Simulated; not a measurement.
## A series in volume per atom on LaTe

Plane-wave density functional theory, PAW datasets, Gaussian smearing 0.05 eV: one cell with all forces under 0.002 eV/angstrom; stress (xx yy zz yz xz xy) and pressure positive in compression; spin moments; energy counted from the lowest of this functional's runs near zero pressure. The results are calculated, by an electronic-structure code.

Cell of the first row (space group Fm-3m, No. 225):
```
CELL_PARAMETERS angstrom
0.00000 3.21100 3.21100
3.21100 0.00000 3.21100
3.21100 3.21100 0.00000
ATOMIC_POSITIONS crystal
La 0.50000 0.50000 0.50000
Te 0.00000 0.00000 0.00000
```

Settings of every row: functional rPW86-PBE; exact exchange fraction 0; fraction rule fixed; exchange screening 0 Å⁻¹; dispersion rVV10; spin treatment none; moment partition spheres; spin axis none; wave cutoff 420 eV; k mesh 6x6x6; SCF start atoms; lower state search light; symmetry use detected.

Atom first moment, atom hubbard u: 0 on all atoms.

Limits: no spin-orbit coupling, which matters for these elements.

| row | volume per atom (Å³) | pressure (GPa) | energy above zero pressure cell (meV per atom) |
| --- | --- | --- | --- |
| 1 | 33.107 | 3.11 | 15.85 |
| 2 | 33.427 | 2.47 | 10.29 |
| 3 | 33.794 | 1.76 | 5.46 |
| 4 | 34.123 | 1.16 | 2.47 |
| 5 | 34.82 | ? | ? |
| 6 | 35.516 | -1.05 | 2.35 |
| 7 | 36.212 | -1.99 | 9.01 |

Question: what pressure should row 5 give?

Worked fit of pressure. Take u = (V_r/V)^(2/3) − 1 with V_r = 33.959 Å³ an atom, which is twice the finite (Eulerian) strain; such expansions in the strain, on which the Birch-Murnaghan equation of state is built, carry the rest volume and the bulk modulus. The shown rows have u = 0.01708, 0.01058, 0.00325, -0.00321, -0.02944, -0.04192. Least squares give pressure = 1.458 + 92.59 × u + 247.5 × u² GPa; a straight line predicts inner rows, each left out in turn, worse (root mean square 0.082 against 0.0055 GPa). All shown rows lie on it to the printed digit. The pressure vanishes at u = -0.0165, or V = 34.82 Å³ an atom, and there the bulk modulus at fixed shape and fractions is B = −V dP/dV = (2/3)(1 + u) dP/du = 55.4 GPa. The withheld row has u = -0.01655, so the fit gives 1.458 + 92.59 × (-0.01655) + 247.5 × (-0.01655)² = -0.01 GPa.

The calculation gave -0.01 GPa. The fit meets it to the printed digit.

The other values of row 5: energy above zero pressure cell 0 meV per atom.

Cost: 7 timed runs behind this (inputs of 2 atoms) took 1.6 to 1.9 s of wall time each (median 1.7 s), on 4 threads of Arm Neoverse N1. Launch command: `dft run input.yaml --threads 4 --pin off --max-ram 6144MiB --backend cpu --events-out ev --progress --plain --runs-dir out`. The hosts were shared, and the program was a development build.
